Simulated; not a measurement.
LuAu, a known structure type with other elements, at an estimated volume

```
Lu Au
1.0
     3.53923    0.00000    0.00000
     0.00000    3.53923    0.00000
     0.00000    0.00000    3.53923
Lu Au
1 1
Direct
  0.50000 0.50000 0.50000
  0.00000 0.00000 0.00000
```

Single point with PBE, no spin polarisation. Cutoff 420 eV, PAW datasets, 10×10×10 Γ-centred k mesh, fermi-dirac filling (width 0.1 eV).

Is it stable against the elements?

-0.86 eV an atom against the elements' usual phases (free molecules for gases, crystals otherwise, with no correction for O₂ or N₂), so it is bound against them; other compounds may still compete. Relaxing would lower it.

Which element gives electrons and which takes them?

Bader charges in e: Lu +1.59, Au -1.59. In the mean Lu gives up most and Au takes most.

What does the stress say?

The pressure is -0.2 GPa (compression positive), so with the atoms held at these fractions the cell is close to zero pressure.

What happens at the Fermi level?

It is a metal, with about 0.99 states/eV a cell as the mean within 0.25 eV of the Fermi level.

Origin: a known structure type with other elements, at an estimated volume, so it need not be a known compound.

The run behind this (2 atoms in its input) took 17 s on one thread (processor not recorded). The program was a development build.
